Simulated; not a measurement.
Which starts lead to the lowest K3TaO3 cell?

The calculation used DFT PBE, scalar-relativistic, plane waves, PAW. Each cell gets a short relaxation within its symmetry: 420 eV, a coarse mesh through Γ, smearing of 0.15 eV, at most 16 steps to 0.08 eV/Å and 0.8 GPa. No spin polarisation. Energies are free energies per atom, good to about 0.1 eV/atom between metallic cells, end volumes are rough, and groups of ends are read at 0.1 Å.

The candidates are structure types from databases with the species swapped, cells proposed by chemical analogy and random cells on Wyckoff sites, with guessed sizes.

```
 #                       made from                          sites  V start (Å³/atom)
 1           random sites (P6/mmm)              K 3g; Ta 1b; O 3f               25.6
 2             random sites (P3m1)      K 1c, 1c, 1a; Ta 1a; O 3d               22.2
 3    proposed by analogy (P6_3/m)              K 6h; Ta 2c; O 6h               20.8
 4     proposed by analogy (Pm-3m)              K 3c; Ta 1a; O 3d               20.8
 5            random sites (P-3m1)          K 3e; Ta 1a; O 2d, 1b               25.5
 6           La3GaBr3 cell (Pm-3m)              K 3c; Ta 1b; O 3d               22.8
 7            NbZn3Ga3 cell (R-3m)              K 9e; Ta 3a; O 9d               22.1
 8      proposed by analogy (P4mm)  K 1a, 1b, 1b; Ta 1a; O 1a, 2c               20.8
 9             random sites (R-3m)          K 6c, 3a; Ta 3b; O 9e               22.6
10             random sites (P4mm)      K 2c, 1b; Ta 1a; O 2c, 1b               21.6
11             random sites (Cmmm)      K 2a, 4l; Ta 2d; O 4e, 2c               21.7
12             random sites (P31m)              K 3c; Ta 1a; O 3c               21.2
13            random sites (P-62m)          K 3g; Ta 1b; O 2c, 1a               26.1
14             random sites (Cmmm)      K 4i, 2a; Ta 2b; O 2d, 4f               25.4
15            random sites (Pm-3m)              K 3d; Ta 1b; O 3c               24.9
16           random sites (P6/mmm)          K 2d, 1a; Ta 1b; O 3f               25.6
17           random sites (P6/mmm)          K 2e, 1b; Ta 1a; O 3f               24.6
18             random sites (R-3m)              K 9e; Ta 3b; O 9d               25.7
19            random sites (Pm-3m)              K 3d; Ta 1a; O 3c               26.7
20              random sites (R3m)              K 9b; Ta 3a; O 9b               25.4
21  proposed by analogy (P6_3/mcm)              K 6g; Ta 2b; O 6g               20.8
22      proposed by analogy (Cmcm)      K 4c, 8g; Ta 4c; O 8g, 4c               20.8
23            Ca3BN3 cell (P4/mmm)      K 1a, 2h; Ta 1b; O 2g, 1c               20.2
24           random sites (P6/mmm)          K 3f; Ta 1a; O 2d, 1b               22.5
```

Question: Rank the ends, and say which starts fall together.

Answer: The lowest end has space group P6_3/mmc (No. 194) and 24.6 Å³/atom; only candidate 3 reaches it. The lowest start before relaxing, candidate 22, ends close behind. 4 other ends lie within 0.1 eV/atom of it, so the top isn't resolved yet.

```
 #  E start (eV/atom)  E end (eV/atom)  end group  V end (Å³/atom)       finished  same end as
 3               0.16             0.00   P6_3/mmc             24.6            yes            -
22               0.12             0.00       Cmcm             22.7            yes            -
 8               0.23             0.01       P4mm             25.8  stopped early            -
20               2.76             0.06        R3m             26.6            yes            -
21               0.21             0.09   P6_3/mcm             30.7            yes            -
 2               2.92             0.22       P3m1             38.9            yes            -
12               3.62             0.23       P31m             29.2  stopped early            -
23               2.21             0.60     P4/mmm             20.5            yes            -
10               2.84             0.91       P4mm             18.2  stopped early            -
15               1.39             0.92      Pm-3m             16.4            yes            -
 4               1.10             0.92      Pm-3m             16.4            yes           15
 7               3.00             0.96      Pm-3m             16.5            yes           15
13               2.89             1.36     P6/mmm             25.4            yes            -
24               1.93             1.36     P6/mmm             25.2            yes           13
17               2.16             1.38     P6/mmm             33.0            yes            -
 5               3.80             1.43     P6/mmm             25.0  stopped early           13
 9               2.29             1.63       R-3m             17.9            yes            -
11               2.44             1.64       Cmmm             24.6  stopped early            -
18               2.86             2.56       R-3m             17.4            yes            -
14               3.45             2.87       Cmmm             27.9            yes            -
16               3.15             3.06     P6/mmm             21.1            yes            -
 1               3.32             3.07     P6/mmm             33.0            yes            -
 6               3.26             3.25      Pm-3m             24.2            yes            -
19               3.25             3.25      Pm-3m             25.6            yes            6
```

Energies count from the lowest end; groups are read at 0.1 Å. Cells stopped early, at the step cap or the time limit, are upper bounds. Ends are matched loosely, so a merged end can be a slightly distorted copy, and ends listed apart can be strained forms of one structure.

These runs have no spin–orbit coupling, which can matter for Ta. The runs shown took about 19 CPU minutes on AMD EPYC 7R43 64-Core Processor (Zen 3), a shared host. Some types were kept out of the candidates beforehand, so the set may lack a known form.
